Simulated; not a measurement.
Level of theory: DFT PBE, scalar-relativistic, plane waves, PAW. Settings: cutoff 420 eV, Γ-centred meshes spaced at most about 0.3 Å⁻¹, and about 0.25 Å⁻¹ or finer for metals (2π included), Gaussian smearing. No spin polarisation in the final relaxations.

All energies are static (0 K, no zero-point motion).

Two relaxed structures of In₂GeO₂:

A. Space group P3m1 (No. 156), trigonal, a = 3.596 Å, c = 9.145 Å. Around In on its first site lies 1 O at 2.47 Å; In on its second site has 3 O at 2.18 Å and 1 Ge at 2.80 Å; Ge has 3 O at 2.08 Å and 1 In at 2.80 Å; O on its first site has 3 Ge at 2.08 Å and 1 In at 2.47 Å; around O on its second site lie 3 In at 2.18 Å.

B. Space group I4/mmm (No. 139), tetragonal, a = 3.211 Å, c = 15.542 Å. Around In lie 5 O at 2.27–2.34 Å, 4 In at 3.21 Å and 4 Ge at 3.35 Å; around Ge lie 2 O at 3.03 Å, 4 Ge at 3.21 Å and 8 In at 3.35 Å; O has 5 In at 2.27–2.34 Å, 4 O at 2.84 Å and 1 Ge at 3.03 Å.

Problem. Which form is favoured at zero pressure, and by what margin per atom?

Solution. A is lower, by 21 meV/atom. A has space group P3m1 (No. 156), 20.5 Å³/atom and a gap of 0.21 eV on its mesh; B has space group I4/mmm (No. 139), 16.0 Å³/atom and no gap. Counting O atoms around Ge and In (those within 1.25 times the shortest such distance or 1.15 times the sum of covalent radii, 1.27 where that leaves under three; the shortest distance is added where it exceeds 1.18 times the sum of covalent radii; a slash parts the counts of unlike sites), A has In 1 from 2.5 Å/3, Ge 3 and B has In 5, Ge 2 from 3.0 Å. Both come from invented guesses.

No dispersion correction is applied, so the spacing and binding between layers, chains or molecules are poorly described (P3m1, I4/mmm), and this can change margins and order among such cells. Kohn–Sham gaps at this level usually fall short of measured ones. Cells relaxed within their symmetry can be saddle points.

Timing: of two of the runs behind this (PBE cell relaxation; inputs of 5 atoms), the shorter needed 3.6 min of wall time and the longer 16 min, on one thread of Intel Xeon at 2.5 GHz (Skylake/Cascade Lake). Launch command: `dft run input.yaml --threads 1 --pin off --max-ram 2560MiB --backend cpu --events-out ev --progress --plain --runs-dir out`. The hosts were shared with other jobs. The program was a development build.
